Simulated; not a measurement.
Crystal: TiFe, CsCl type, 2 atoms in the cell.

Level of theory: HSE06, plane waves, PAW datasets (generated soft set 1) (development build).

Cutoff 420 eV; exchange singularity: regularized; k-mesh 4×4×4 Γ-centred; Fermi–Dirac smearing of 0.1 eV; no spin polarisation.

Task: What equilibrium volume, lattice constant and bulk modulus does this give?

Result: V₀ = 12.612 Å³/atom (a₀ = 2.933 Å), B₀ = 210 GPa, B₀′ = 3.85. The points behind the fit:

| V (Å³/atom) | a (Å) | E − E(min) (meV/atom) | P (GPa) |
| --- | --- | --- | --- |
| 11.809 | 2.8691 | 37.20 | 15.60 |
| 12.194 | 2.9000 | 9.51 | 7.55 |
| 12.579 | 2.9302 | 0.00 | 0.56 |
| 12.965 | 2.9598 | 6.11 | -5.50 |
| 13.350 | 2.9888 | 25.74 | -10.72 |

The stress includes the program's correction for the finite plane-wave basis.

The k-mesh is coarse, so these values belong to this mesh and can lie far from the converged ones.
